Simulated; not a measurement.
Level of theory: DFT PBE, scalar-relativistic, plane waves, PAW, and for the lanthanide a 4f-in-core norm-conserving potential. All cells share a 660 eV cutoff and Γ-centred k meshes spaced at most about 0.3 Å⁻¹ (about 0.25 or finer for metals, 2π included). No spin polarisation.

Temperature and zero-point effects are left out.

Compare these two cells of Sr2PrF3, each relaxed at this level.

1.

Space group P4/mmm (No. 123). a = 3.603 Å, b = 3.603 Å, c = 11.678 Å, α = 90.00°, β = 90.00°, γ = 90.00°
```
atom  site  symmetry       x       y       z
  Sr    2h       4mm  0.5000  0.5000  0.6956
  Pr    1a     4/mmm  0.0000  0.0000  0.0000
   F    2g       4mm  0.0000  0.0000  0.6896
   F    1d     4/mmm  0.5000  0.5000  0.5000
```

2.

Space group P4/mmm (No. 123). a = 8.017 Å, b = 8.017 Å, c = 4.580 Å, α = 90.00°, β = 90.00°, γ = 90.00°
| atom | site | symmetry | x | y | z |
| --- | --- | --- | --- | --- | --- |
| Sr | 2f | mmm. | 0.0000 | 0.5000 | 0.0000 |
| Pr | 1a | 4/mmm | 0.0000 | 0.0000 | 0.0000 |
| F | 1b | 4/mmm | 0.0000 | 0.0000 | 0.5000 |
| F | 2e | mmm. | 0.0000 | 0.5000 | 0.5000 |

Problem. Which is lower in energy, and by how much?

Solution. Cell 1 is lower, by 0.36 eV/atom. Cell 1 has space group P4/mmm (No. 123), 25.3 Å³/atom and no gap on its mesh; cell 2 has space group P4/mmm (No. 123), 49.1 Å³/atom and no gap. Counting F atoms around Pr and Sr (those within 1.25 times the shortest such distance or 1.15 times the sum of covalent radii, 1.27 where that leaves under three; a plus sign parts nearer from farther groups; the shortest distance is added where it exceeds 1.18 times the sum of covalent radii), cell 1 has Sr 1+4, Pr 2 from 3.6 Å and cell 2 has Sr 2, Pr 2. The denser one is the lower, and pressure would at first widen the difference. In cell 1, Sr is surrounded by 1 F at 2.28 Å, 4 F at 2.55 Å, 4 Sr at 3.60 Å, 4 F at 4.27 Å and 4 Pr at 4.37 Å; around Pr lie 4 Pr at 3.60 Å, 2 F at 3.63 Å and 8 Sr at 4.37 Å; around F on a site of symmetry 4mm lie 4 Sr at 2.55 Å, 4 F at 3.38 Å, 4 F at 3.60 Å and 1 Pr at 3.63 Å; 1 more site not described. In cell 2, Sr is surrounded by 2 F at 2.29 Å and 2 Pr at 4.01 Å; Pr is surrounded by 2 F at 2.29 Å and 4 Sr at 4.01 Å; F on a site of symmetry 4/mmm has 2 Pr at 2.29 Å; 1 more site not described. Both come from invented guesses.

Cells relaxed within their symmetry can be saddle points.

The lanthanide is trivalent by construction, without f bands, f moments or other valences.
